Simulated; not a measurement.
## Pressure against volume in AlB3P4

It was reached by relaxing an invented guess, and it needn't be the stable form of this composition.

Theory: DFT PBE, scalar-relativistic, plane waves, PAW. Settings of the last relaxation (8-atom cell): 420 eV, 10×10×4 k points, Gaussian smearing of 0.02 eV, no spin polarisation.

```
CELL_PARAMETERS angstrom
3.34513 0.00000 0.00000
0.00000 3.34513 0.00000
0.00000 0.00000 9.83709
ATOMIC_POSITIONS crystal
Al 0.00000 0.00000 0.00000
B 0.50000 0.50000 0.72736
B 0.00000 0.00000 0.50000
B 0.50000 0.50000 0.27264
P 0.00000 0.50000 0.61364
P 0.50000 0.00000 0.38636
P 0.00000 0.50000 0.16079
P 0.50000 0.00000 0.83921
```

The cell was set to several volumes, with shape and atoms relaxed at each where symmetry leaves them free. Pressure is positive in compression, and energies count from the lowest row.

| row | V (Å³/atom) | P (GPa) | ΔE (meV/atom) | gap on mesh (eV) |
| --- | --- | --- | --- | --- |
| 1 | 12.108 | 21.76 | 101.2 | 0.04 |
| 2 | 12.521 | 15.07 | 54.0 | 0.17 |
| 3 | 12.934 | ? | ? | ? |
| 4 | 13.347 | 4.30 | 5.4 | 0.41 |
| 5 | 13.760 | 0.00 | 0.0 | 0.51 |
| 6 | 14.172 | -3.71 | 4.9 | 0.60 |
| 7 | 14.585 | -6.91 | 18.7 | 0.66 |
| 8 | 15.135 | -10.50 | 48.8 | 0.74 |

Question: Find B = −V·ΔP/ΔV from rows 4 and 6 and from rows 1 and 2, and from the two its slope B′ and its value B0 at zero pressure.

Answer: Rows 4 and 6 give −(13.347 + 14.172)/2 × (-3.71 − (4.30))/(14.172 − 13.347) = 133.6 GPa at a mean pressure of 0.29 GPa. Rows 1 and 2 give −(12.108 + 12.521)/2 × (15.07 − (21.76))/(12.521 − 12.108) = 199.5 GPa at a mean pressure of 18.41 GPa. So B′ = (199.5 − 133.6)/(18.41 − (0.29)) = 3.64 and B0 = 133.6 − 3.64 × (0.29) = 132.5 GPa. A third-order Birch–Murnaghan fit to all the energies gives B0 = 132.9 GPa and B′ = 3.9.

Question: Estimate the pressure and energy of row 3.

Answer: From row 5, V0 = 13.760 × (1 + (0.00)/132.5) = 13.760 Å³/atom. Murnaghan's form P = (B0/B′)·[(V0/V)^B′ − 1] gives (132.5/3.64) × [(13.760/12.934)^3.64 − 1] = 9.20 GPa; the computed pressure is 9.29 GPa, so the estimate is off by -0.09 GPa. The work of compression from row 4, with the mean of the two pressures, gives ΔE = 5.4 + (9.20 + 4.30)/2 × (13.347 − 12.934)/160.2 × 1000 = 22.8 meV/atom (1 eV/Å³ = 160.2 GPa); the computed value is 22.8 meV/atom. Its gap on the mesh is 0.30 eV.

Kohn–Sham gaps at this level usually fall short of measured ones. All volumes keep the k mesh of the relaxed cell. A later test with randomly moved atoms came back to the same energy, though modes that don't fit the test's cell weren't probed. Small gaps are read on the mesh alone, and bands can cross between its points.

Wall time of the runs with 8 atoms in the input, where recorded: PBE cell relaxation (2 runs), 13 to 69 s each; PBE fixed-volume relaxation (7 runs), 50 to 62 s each. They ran on one thread of Arm Neoverse V2. Launch command: `dft run input.yaml --threads 1 --pin off --max-ram 2560MiB --backend cpu --events-out ev --progress --plain --runs-dir out`. This isn't a like-for-like benchmark. The hosts were shared, so the times are rough. The program was a development build.
